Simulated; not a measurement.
Theory: DFT PBE, scalar-relativistic, plane waves, PAW. Settings: cutoff 420 eV, Γ-centred meshes spaced at most about 0.3 Å⁻¹ (2π included), Gaussian smearing. No spin polarisation in the final relaxations.

All energies are static (0 K, no zero-point motion).

Two relaxed structures of B2O3:

1.

Space group I2_13 (No. 199). a = 6.911 Å, b = 6.911 Å, c = 6.911 Å, α = 90.00°, β = 90.00°, γ = 90.00°
```json
{"atom": "B", "site": "8a", "symmetry": ".3.", "x": "0.3431", "y": "0.3431", "z": "0.3431"}
{"atom": "O", "site": "12b", "symmetry": "2..", "x": "0.2500", "y": "0.2648", "z": "0.5000"}
```

2.

Space group I4_132 (No. 214). a = 7.673 Å, b = 7.673 Å, c = 7.673 Å, α = 90.00°, β = 90.00°, γ = 90.00°
```
atom  site  symmetry       x       y       z
   B    8b       .32  0.3750  0.3750  0.3750
   O   12d      2.22  0.5000  0.2500  0.3750
```

Question: Which would you expect to be lower, and how large is the difference?

Answer: Cell 1 is lower, by 75 meV/atom. Cell 1 has space group I2_13 (No. 199), 16.5 Å³/atom and a gap of 6.03 eV on its mesh; cell 2 has space group I4_132 (No. 214), 22.6 Å³/atom and a gap of 5.49 eV. Counting O atoms around B (those within 1.25 times the shortest such distance or 1.15 times the sum of covalent radii), cell 1 and cell 2 both have B 3. The denser one is the lower, and pressure would at first widen the difference. Both come from invented guesses. The part of the Crystallography Open Database at hand lists B2O3 in space groups No. 36, 144, 152; no cell shown has one of them.

Kohn–Sham gaps at this level usually fall short of measured ones. Cells relaxed within their symmetry can be saddle points. The I2_13 cell of B2O3 came from shaking the I4_132 one.

Of two of the runs behind this (PBE cell relaxation; inputs of 10 atoms), the shorter took 2.7 s of wall time and the longer 14 s, on 4 threads of Arm Neoverse V2. Launch command: `dft run input.yaml --threads 4 --pin off --max-ram 8192MiB --backend cpu --events-out ev --progress --plain --runs-dir out`. The hosts were shared with other jobs. The program was a development build.
